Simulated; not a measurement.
# TiSe2 (CdI2 type): a single-point run

Wanted: a converged single-point run for TiSe2 (CdI2 type), and a check of what comes out. The structure is shown as the input types it.

Computed with an electronic-structure code (DFT r2SCAN, scalar-relativistic, plane waves, PAW, unless a step's input says otherwise).

### 1 The starting structure

Symmetry: P-3m1, No. 164, trigonal system. Conventional cell: a = 3.561 Å, b = 3.561 Å, c = 6.331 Å, α = 90.00°, β = 90.00°, γ = 120.00°. Ti (site symmetry -3m) is surrounded by 6 Se at 2.56 Å. Around Se (site symmetry 3m) lie 3 Ti at 2.56 Å.

Coordinates:

```
Ti Se
1.0
     3.56075    0.00000    0.00000
    -1.78037    3.08370    0.00000
     0.00000    0.00000    6.33092
Ti Se
1 2
Direct
  0.00000 0.00000 0.00000
  0.33333 0.66667 0.23990
  0.66667 0.33333 0.76010
```

### 2 The run

Input file input.yaml:

```yaml
crystal:
  lattice:
    - [3.560748989496, 2.886746337527e-11, 0.0]
    - [-1.780374494773, 3.083699081389, 0.0]
    - [0.0, 0.0, 6.3309198172]
  atoms:
    - { symbol: Ti, position: [0.0, 0.0, 0.0] }
    - { symbol: Se, position: [0.3333333333333, 0.6666666666667, 0.2398975843] }
    - { symbol: Se, position: [0.6666666666667, 0.3333333333333, 0.7601024157] }
basis:
  ecutwfc: 500
  ecutrho_ratio: 4
kpoints:
  mp_grid: { grid: [12, 12, 6] }
hamiltonian:
  xc: r2scan
scf:
  occupations: { method: methfessel_paxton, width: 1.0 }
  max_iter: 75
output:
  forces: true
  stress: true
```

Command:

```
dft run input.yaml --threads 4 --pin off --max-ram 7168MiB --backend cpu --events-out ev --progress --plain --runs-dir out
```

Standard output, shortened:

```text
Warning: RAYON_NUM_THREADS=4 ignored (pool sized by the plan → 4); use --threads N
band count auto-derived: 29 (N_el = 44.0; filled up to band 22; 26 by the electrons, moments and atoms)
[...]
Pseudopotentials: kind: paw
Pseudopotential: Ti, paw, valence charge 12, recommended cutoff 500 eV (meta_gga), Ti.paw
Pseudopotential: Se, paw, valence charge 16, recommended cutoff 500 eV (meta_gga), Se.paw
Functional definition: r2SCAN
[...]
Crystal: 3 atoms, lattice volume = 69.515 Å³
Basis set: ecut = 500 eV, 1775 PW (Γ), exchange–correlation on 108×108×192 points (64 copies of the dense FFT grid, shifted against one another)
Bands: 29, of which v1, the nominal top of the filled ones, is band 22 counted from 1 (21 counted from 0)
Symmetry: 12 space group operations
Space group: P-3m1 (ITA 164), of the structure as read, at distance tolerance 4.1e-5 Å
k-points: 100 of 864
[...]
SCF iter   1: F=—  HF=-13464.518566 eV  |F-HF|=—  |Δ(HF+E_count)|=         —  Δρ=2.72e-2  dr2=1.04e0  dr2_τ=4.02e-2  ethr=1.77e-3  ⟨swp⟩=5.0  Hψ=10929  notcnv=0
[...]
SCF iter   9: F=-13464.438561 eV  HF=-13464.438561 eV  |F-HF|=1.47e-8  |Δ(HF+E_count)|=   1.59e-8  S|Δr|=    0.00e0  Δρ=3.84e-6  dr2=2.06e-8  dr2_τ=7.57e-11  ethr=2.27e-10  ⟨swp⟩=4.0  Hψ=8448  notcnv=0
[...]
SCF converged after 9 iterations
Stability not checked: this state was not tested for a lower state beside it, because cold or Methfessel-Paxton smearing, or corrected tetrahedra, fill the levels in a way that the test cannot read (fill_not_monotonic; see scf.lower_state_search)
Free energy (F): -13464.438561 eV
[...]
E sigma→0 (E₀):  -13464.505622 eV
Entropy (-TS):   0.268246 eV (89.415 meV/atom)
Fermi energy:    8.437938 eV
[...]
--- Forces (eV/Å), atoms counted from 1 ---
  atom   1  Ti     0.00000000     0.00000000    -0.00000000
  atom   2  Se     0.00000000     0.00000000     0.01933772
  atom   3  Se    -0.00000000    -0.00000000    -0.01933772
[...]
--- Stress (GPa, compression-positive) ---
       -1.005722      -0.000000      -0.000000
       -0.000000      -1.005722       0.000000
       -0.000000       0.000000      -0.134112
  P = ⅓ Tr σ = -0.7152 GPa (-7.152 kbar)
```

Run time: 5 s. Hardware: 4 threads of AMD EPYC 7R43 (Zen 3), shared host; peak memory 0.71 GiB.

### 3 A second look at the input

The run converged and reported no error. Convergence says nothing about whether the input makes sense.

Look at the input: scf.occupations.method is methfessel_paxton; scf.occupations.width is 1.0. The width is far wider than usual, so occupations near the Fermi level are blurred and the entropy term grows.

The test: set scf.occupations.method to gaussian and scf.occupations.width to 0.05.

### 4 Second run, to compare

Besides the cure, the input differs in scf.max_iter, kpoints.band_path, scf.n_extra_bands, output requests.

Input file input.yaml:

```yaml
crystal:
  lattice:
    - [3.5607489895, 0.0, 0.0]
    - [-1.7803744948, 3.0836990814, 0.0]
    - [0.0, 0.0, 6.3309198172]
  atoms:
    - { symbol: Ti, position: [0.0, 0.0, 0.0] }
    - { symbol: Se, position: [0.3333333333, 0.6666666667, 0.2398975843] }
    - { symbol: Se, position: [0.6666666667, 0.3333333333, 0.7601024157] }
basis:
  ecutwfc: 500
  ecutrho_ratio: 4
kpoints:
  mp_grid: { grid: [12, 12, 6] }
  band_path:
    path:
      - [[0.0, 0.0, 0.0], [0.5, 0.0, 0.0], [0.33333333, 0.33333333, 0.0], [0.0, 0.0, 0.0], [0.0, 0.0, 0.5], [0.5, 0.0, 0.5], [0.33333333, 0.33333333, 0.5], [0.0, 0.0, 0.5]]
      - [[0.5, 0.0, 0.5], [0.5, 0.0, 0.0]]
      - [[0.33333333, 0.33333333, 0.5], [0.33333333, 0.33333333, 0.0]]
    npoints: 14
hamiltonian:
  xc: r2scan
scf:
  occupations: { method: gaussian, width: 0.05 }
  n_extra_bands: 13
output:
  forces: true
  stress: true
  eigenvalues: true
  populations: true
  dos: { projected: true, de: 0.02, nscf_kmesh: { grid: [18, 18, 9] } }
  bader: true
  write_density: true
  write_potential: true
  elf: true
  volumetric_format: npy
```

Command:

```
dft run input.yaml --threads 4 --pin off --max-ram 7168MiB --backend cpu --events-out ev --progress --plain --runs-dir out
```

From the output:

```text
[...]
Basis set: ecut = 500 eV, 1775 PW (Γ), exchange–correlation on 108×108×192 points (64 copies of the dense FFT grid, shifted against one another)
[...]
k-points: 100 of 864
[...]
SCF iter   1: F=—  HF=-13464.603944 eV  |F-HF|=—  |Δ(HF+E_count)|=         —  Δρ=2.64e-2  dr2=9.91e-1  dr2_τ=3.93e-2  ethr=1.77e-3  ⟨swp⟩=5.7  Hψ=15301  notcnv=0  defer=24
preconditioner: auto → Resta (q_TF=auto, 2.528 Å⁻¹)  ε∞=3.0  [insulator: Δε(μ)=0.082 eV  Ē_g=12.572 eV  σ=0.050 eV  W_gap=0.75  n_scr=22 (ndim 8)  ℏωp=17.8 eV  f_vac=0.093  D(μ)=0.09/eV (n_scr^D=0)  ε∞_Penn≈3.0]
SCF iter   2: F=—  HF=-13464.691157 eV  |F-HF|=—  |Δ(HF+E_count)|=   8.72e-2  Δρ=3.55e-2  dr2=1.63e0  dr2_τ=8.79e-2  ethr=1.77e-3  ⟨swp⟩=2.9  Hψ=6809  notcnv=0  defer=796
[...]
SCF iter   8: F=—  HF=-13464.534650 eV  |F-HF|=—  |Δ(HF+E_count)|=   8.63e-8  Δρ=1.20e-5  dr2=1.08e-7  dr2_τ=7.42e-9  ethr=9.72e-9  ⟨swp⟩=2.0  Hψ=3803  notcnv=0  defer=792
SCF iter   9: F=-13464.534650 eV  HF=-13464.534650 eV  |F-HF|=1.51e-8  |Δ(HF+E_count)|=   1.84e-8  Δρ=4.01e-6  dr2=1.76e-8  dr2_τ=5.34e-10  ethr=2.27e-10  ⟨swp⟩=13.1  Hψ=23999  notcnv=0
[...]
SCF converged after 9 iterations
Free energy (F): -13464.534650 eV
[...]
E sigma→0 (E₀):  -13464.534334 eV
[...]
Fermi energy:    8.602318 eV
[...]
  P = ⅓ Tr σ = -0.0793 GPa (-0.793 kbar)
[...]
```

Run time: 22 s. Hardware: 4 threads of AMD EPYC 7R43 (Zen 3), shared host; peak memory 0.92 GiB.

Density in a lattice plane of the grid's cell (edges 3.56 and 6.33 Å, at 0.000 of the third edge), which holds Ti.

Ten even steps from ' ' (0.01 e/Å³) to '@' (10.09 e/Å³):
```
%%**--                  --**
::::..                  ..::
                            
                            
                            
                            
                            
                            
                            
                            
                            
                            
                            
                            
                            
                            
                            
::::..                  ..::
%%**--                  --**
@@%%++..              ..++%%
```
Columns run along the first of these edges and rows up along the second, over one cell in 14 and 20 even steps from the bottom left corner. Atoms in the plane (fractional): Ti at (0.00, 0.00).

ELF in the same plane.

Ten even steps from '0' (0.00) to '9' (0.74):
```
46841245421486
77522678762257
11136899986311
00258999998520
01368999998631
01258999998521
00136899986310
00013577753100
00000122210000
00000000000000
00000122210000
00013577753100
00136899986310
01258999998521
01368999998631
00258999998520
11136899986311
77522678762257
46841245421486
02751123211572
```
Columns run along the first of these edges and rows up along the second, over one cell in 14 and 20 even steps from the bottom left corner. Atoms in the plane (fractional): Ti at (0.00, 0.00).

Both are smooth fields of the valence electrons: close to the nuclei they are not physical.

Maxima of ELF outside the ion cores: 0.87 beside Se, off the lines to its neighbours, 0.9 Å from Se; 0.81 on the Se–Ti line, 0.9 Å from Se.

```csv
run,ending,energy change,pressure (GPa),gap (eV),force (eV/Å),cycles,time
first try,converged,+9.6 meV/atom (σ→0),-0.7,0.00,0.02,9,5 s
second try,converged,0,-0.1,0.00,0.00,9,22 s
```

### 5 Results

| quantity | value |
| --- | --- |
| first try | converged, 9 SCF cycles |
| fault in the input | smearing far too wide |
| second try | converged, 9 SCF cycles |
| energy (zero set by the potentials) | -13464.5346 eV |
| pressure | -0.08 GPa |
| gap on the mesh | none (metal on this mesh) |
| largest force | 0.002 eV/Å |

**Reading.** Both runs converge, but the first lies +9.6 meV/atom from the second (σ→0 energies, a poor extrapolation at such a width); on mending, the pressure goes from -0.7 to -0.1 GPa. The second, on usual settings, is the one to trust of the two, though its own convergence isn't tested here. The reference has no spin polarisation; with Ti present, a magnetic state may lie lower.
